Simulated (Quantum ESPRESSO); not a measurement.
This Quantum ESPRESSO 7.5 run on SbRu needs a look.

The input pw.in:

```
&CONTROL
  calculation = 'vc-relax'
  prefix = 'pwscf'
  outdir = './tmp'
  pseudo_dir = './pseudo'
  tprnfor = .true.
  tstress = .true.
  disk_io = 'low'
  nstep = 30
  forc_conv_thr = 0.0004
  etot_conv_thr = 1d-05
/
&SYSTEM
  ibrav = 0
  nat = 4
  ntyp = 2
  ecutwfc = 45
  ecutrho = 360
  nbnd = 42
  input_dft = 'pbe'
  occupations = 'smearing'
  smearing = 'fd'
  degauss = 0.00734986
&ELECTRONS
  conv_thr = 8d-10
  electron_maxstep = 80
  mixing_beta = 0.5
/
&IONS
  ion_dynamics = 'bfgs'
/
&CELL
  cell_dynamics = 'bfgs'
  press = 0
  press_conv_thr = 0.3
/
ATOMIC_SPECIES
Sb   121.7600 sb_pbesol_v1.4.uspp.F.UPF
Ru   101.0700 ru_pbesol_v1.2.uspp.F.UPF
CELL_PARAMETERS angstrom
   1.8878972700    1.0899780000    6.5777910200
  -1.8878972700    1.0899780000    6.5777910200
   0.0000000000   -2.1799559900    6.5777910200
ATOMIC_POSITIONS crystal
Sb     0.9046298900    0.9046298900    0.9046298900
Sb     0.0953701100    0.0953701100    0.0953701100
Ru     0.6305913300    0.6305913300    0.6305913300
Ru     0.3694086700    0.3694086700    0.3694086700
K_POINTS automatic
4 4 4 0 0 0
```

Potentials or basis: GBRV 1.5 PBEsol.

Launch:

```sh
$ OMP_NUM_THREADS=1 pw.x -in pw.in > pw.out
```

pw.out:

```text
This program is part of the open-source Quantum ESPRESSO suite
     for quantum simulation of materials; please cite
         "P. Giannozzi et al., J. Phys.:Condens. Matter 21 395502 (2009);
         "P. Giannozzi et al., J. Phys.:Condens. Matter 29 465901 (2017);
         "P. Giannozzi et al., J. Chem. Phys. 152 154105 (2020);
     in publications or presentations arising from this work. More details at

 %%%%%%%%%%%%%%%%%%%%%%%%%%%%%%%%%%%%%%%%%%%%%%%%%%%%%%%%%%%%%%%%%%%%%%%%%%%%%%
     Error in routine  read_namelists (1):
      bad line in namelist &system: "&ELECTRONS" (error could be in the previous line)
 %%%%%%%%%%%%%%%%%%%%%%%%%%%%%%%%%%%%%%%%%%%%%%%%%%%%%%%%%%%%%%%%%%%%%%%%%%%%%%

     stopping ...
```

Question: What happened, and what is wrong with the input?

Answer: The input was rejected before any iteration. The input holds a flaw that was put in on purpose: missing end of a namelist.

The PBE cell relaxation behind this (4 atoms in its input) lasted 0.02 s of wall time on one thread of Intel Xeon Platinum 8175M (Skylake/Cascade Lake). The host was shared with other jobs.
